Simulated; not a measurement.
rocksalt-structured ThSb

Method: r²SCAN, scalar-relativistic; no spin polarisation; PAW, 500 eV, Γ-centred 10×10×10 mesh, 0.05 eV Gaussian smearing; PAW files: the program's generated set soft_2.

Space group Fm-3m (No. 225). a = 6.375 Å, b = 6.375 Å, c = 6.375 Å, α = 90.00°, β = 90.00°, γ = 90.00°
| atom | site | symmetry | x | y | z |
| --- | --- | --- | --- | --- | --- |
| Th | 4b | m-3m | 0.5000 | 0.0000 | 0.0000 |
| Sb | 4a | m-3m | 0.0000 | 0.0000 | 0.0000 |

The start was a prototype's sites filled with these elements; the Crystallography Open Database holds the compound in this structure.

Cell and atoms are those of this level's equilibrium.

The run used a cell of 2 atoms; the mesh refers to it.

```yaml
Volume: 32.38 Å³/atom
Band_gap: zero (metallic)
Density_of_states_at_the_Fermi_level: 0.75 states/(eV·atom)
Bader_charges: Th 1.72; Sb -1.72 e
f_electrons_orthogonalised_atomic_orbitals: Th 0.52
Formation_energy_from_the_elements_0_K_uncorrected: -1.09 eV/atom
Bulk_modulus_Birch–Murnaghan: 83 GPa
Pressure_derivative_B0′: 4.3
```

With 27 valence electrons in the calculation's cell and no magnetic order, the bands, two electrons each, can't all be full or empty: band theory demands a metal. (Only strong correlation, outside this picture, could make a Mott insulator of it.) A formal count (Th⁴⁺, Sb³⁻) leaves 1 electron a formula unit beyond the anions' closed shells. It goes into the bands above the anion p states, which fits the metal found.

**The experiment.** The Crystallography Open Database holds a cell as deposited of cubic ThSb (space group Fm-3m), temperature not stated (1963): a = 6.318 Å, 31.52 Å³/atom.

**Comparison.** The computed cell (6.375 Å, 32.38 Å³/atom) differs from the database's by +2.7 % in volume, about +0.9 % in length. The static lattice lacks zero-point motion and thermal expansion, roughly 0.5 to 1.2 % in volume at 300 K (room temperature assumed) by Grüneisen's rule, γ·3k_BT/(B0·V0) with γ of 1 to 2.5, so this level's own overestimate is larger than the figure, nearer 3.2 to 3.9 %. Spin–orbit coupling, left out, also moves the volume of such heavy elements' compounds.

These numbers lack spin–orbit coupling. Spin polarisation wasn't tried.

Time and hardware: 6 of the runs behind this (r2SCAN single point; inputs of 2 atoms) needed 2.2 to 10 s of wall time each (median 2.4 s), on 2 threads (processor not recorded). Launch command: `dft run input.yaml --threads 2 --pin off --max-ram 2662MiB --backend cpu --events-out ev --progress --plain --runs-dir out`. The program was a development build.
